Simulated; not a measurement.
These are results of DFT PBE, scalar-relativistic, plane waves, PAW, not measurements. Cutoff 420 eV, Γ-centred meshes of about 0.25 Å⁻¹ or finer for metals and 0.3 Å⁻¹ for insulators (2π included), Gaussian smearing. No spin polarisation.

A search over trial structures of Sc4SiS2 gave this relaxed cell.

```yaml
crystal:
  lattice:
    - [3.66225, -5.21597, 0.00000]
    - [3.66225, 5.21597, 0.00000]
    - [0.00000, 0.00000, 3.72052]
  atoms:
    - { symbol: Sc, position: [0.75162, 0.24838, 0.00000] }
    - { symbol: Sc, position: [0.25351, 0.25351, 0.50000] }
    - { symbol: Sc, position: [0.74649, 0.74649, 0.50000] }
    - { symbol: Sc, position: [0.24838, 0.75162, 0.00000] }
    - { symbol: Si, position: [0.00000, 0.00000, 0.00000] }
    - { symbol: S, position: [0.50000, 0.00000, 0.50000] }
    - { symbol: S, position: [0.00000, 0.50000, 0.50000] }
```

Question: Is it a true minimum?

Answer: As far as tested, yes. The phonons on a 1×1×2 q mesh of the computed 7-atom cell show no imaginary mode. (Phonon run: 6×6×8 k mesh, Gaussian smearing of 0.10 eV.) After random moves of the atoms it relaxes back. The optical modes at Γ run from 123 to 372 cm⁻¹. Around Sc on a site of symmetry m2m lie 1 Si at 2.59 Å and 4 S at 2.61 Å; Sc on a site of symmetry 2mm is surrounded by 2 S at 2.61 Å and 2 Si at 2.63 Å; Si has 6 Sc at 2.59–2.63 Å; around S lie 6 Sc at 2.61 Å.

Phonons of metals hang on the k mesh and the smearing.

Wall time of the runs, where recorded: PBE cell relaxation (7 atoms), 6.5 min on one thread; PBE phonon run, 24 min on 3 threads. They ran on AMD EPYC (Zen 3). Launch command of the longer: `dft run input.yaml --threads 3 --pin off --max-ram 7680MiB --backend cpu --events-out ev --progress --plain --runs-dir out`. Each time covers all that its run computed. The hosts were shared with other jobs. The program was a development build.
